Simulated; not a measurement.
Theory: DFT PBE, scalar-relativistic, plane waves, PAW. All cells share a 420 eV cutoff and Γ-centred k meshes spaced about 0.3 Å⁻¹ or finer (0.25 for metals, 2π included). No spin polarisation.

All energies are static (0 K, no zero-point motion).

Compare these two cells of Be2ZnSO3, each relaxed at this level.

A.

Space group Cm (No. 8). a = 5.288 Å, b = 6.700 Å, c = 5.703 Å, α = 90.00°, β = 104.35°, γ = 90.00°
| atom | site | symmetry | x | y | z |
| --- | --- | --- | --- | --- | --- |
| Be | 4b | 1 | 0.2142 | 0.7971 | 0.5477 |
| Zn | 2a | m | 0.6610 | 0.0000 | 0.8805 |
| S | 2a | m | 0.7808 | 0.0000 | 0.2896 |
| O | 4b | 1 | 0.5076 | 0.7807 | 0.6752 |
| O | 2a | m | 0.1145 | 0.0000 | 0.3842 |

B.

Space group P1 (No. 1). a = 4.490 Å, b = 4.657 Å, c = 4.694 Å, α = 109.54°, β = 98.69°, γ = 102.03°
```tsv
atom	site	symmetry	x	y	z
Be	1a	1	0.8544	0.5911	0.3319
Be	1a	1	0.9303	0.9318	0.9791
Zn	1a	1	0.4771	0.9789	0.4743
S	1a	1	0.4188	0.2643	0.9650
O	1a	1	0.7658	0.7753	0.6294
O	1a	1	0.0730	0.7694	0.1844
O	1a	1	0.7305	0.1894	0.1859
```

Question: Which would you expect to be lower, and how large is the difference?

Answer: A is lower, by 34 meV/atom. A has space group Cm (No. 8), 14.0 Å³/atom and a gap of 2.52 eV on its mesh; B has space group P1 (No. 1), 12.5 Å³/atom and a gap of 2.20 eV. Counting O atoms around Be, S and Zn (those within 1.25 times the shortest such distance or 1.15 times the sum of covalent radii; a plus sign parts nearer from farther groups), A has Be 3, Zn 2, S 1 and B has Be 2+1, Zn 2+1, S 1. The lower one is the more open, so pressure narrows the difference. In A, around Be lie 2 O at 1.55 Å and 1 O at 1.66 Å; around Zn lie 2 O at 1.93 Å and 1 S at 2.26 Å; S is surrounded by 1 O at 1.71 Å and 1 Zn at 2.26 Å; around O on a site of symmetry 1 lie 2 Be at 1.55 Å and 1 Zn at 1.93 Å; 1 more site not described. In B, Be on its first site has 2 O at 1.53–1.54 Å and 1 O at 1.69 Å; around Zn lie 2 O at 1.93–1.95 Å, 1 O at 2.23 Å and 1 S at 2.33 Å; S is surrounded by 1 O at 1.78 Å, 1 Be at 2.26 Å and 1 Zn at 2.33 Å; O on its first site has 2 Be at 1.53–1.54 Å and 1 Zn at 1.95 Å; 3 more sites not described. Both come from trial cells of a structure search.

Kohn–Sham gaps at this level usually fall short of measured ones. With atoms moved at random, A and B came back.

Wall times, where recorded: PBE cell relaxation (2 runs, 7 atoms), 68 s to 3.1 min each on one thread; PBE phonon run, 3.8 min on 3 threads. They ran on Intel Xeon 6975P-C (Granite Rapids). Launch command of the longest: `dft run input.yaml --threads 3 --pin off --max-ram 7680MiB --backend cpu --events-out ev --progress --plain --runs-dir out`. Each time covers all that its run computed. The hosts were shared with other jobs. The program was a development build.
